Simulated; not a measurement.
## Zn3P: from a trial structure to a relaxed crystal

Level of theory: DFT PBE, scalar-relativistic, plane waves, PAW. Cutoff 420 eV, Γ-centred k mesh, Gaussian smearing, no spin polarisation in the final step.

The start puts Zn3P on the anti-BiF3 (D0_3) structure type (Fm-3m, No. 225), with P in place of Bi, Zn in place of F, at a guessed volume.

```xyz
4
Lattice="0.0000 3.2383 3.2383 3.2383 0.0000 3.2383 3.2383 3.2383 0.0000" Properties=species:S:1:pos:R:3 pbc="T T T"
Zn    3.2383    3.2383    3.2383
Zn    1.6192    1.6192    1.6192
Zn    4.8575    4.8575    4.8575
P     0.0000    0.0000    0.0000
```

Cell and atoms relax at zero pressure; the relaxation can't lower the symmetry of the start.

The zero of energy is the elements' standard structures at the same level; no fitted shifts are applied.

**Question.** Describe the relaxed structure.

**Answer.** It keeps Fm-3m (No. 225). The result has the BiF3 (D0_3) structure. Conventional cell: a = 6.372 Å. Around Zn on Wyckoff site b (1 atom of the primitive cell) lie 8 Zn at 2.76 Å and 6 P at 3.19 Å; around Zn on Wyckoff site c (2 atoms of the primitive cell) lie 4 P at 2.76 Å, 4 Zn at 2.76 Å and 6 Zn at 3.19 Å; P is coordinated by 8 Zn at 2.76 Å and 6 Zn at 3.19 Å.

```
Zn P
1.0
     0.00000    3.18587    3.18587
     3.18587    0.00000    3.18587
     3.18587    3.18587    0.00000
Zn P
3 1
Cartesian
  3.1859 3.1859 3.1859
  1.5929 1.5929 1.5929
  4.7788 4.7788 4.7788
  0.0000 0.0000 0.0000
```

**Question.** What are its volume, energy, density and gap?

**Answer.** The volume per atom is 16.17 Å³, the density is 5.83 g/cm³ and the energy over the elements is 0.26 eV/atom. The gap on the 12×12×12 mesh is 0 eV (a metal).

The final run used a 12×12×12 mesh on its 4-atom cell and 0.10 eV smearing. For metals, differences of a few meV/atom aren't resolved. Symmetry constrained the relaxation, so the result can be a saddle point. The steps took roughly 50 core-seconds in all.

Cost: 2 runs of about 0.76 core-minutes in all, on Intel Xeon Platinum 8259CL (Skylake/Cascade Lake) (shared hosts).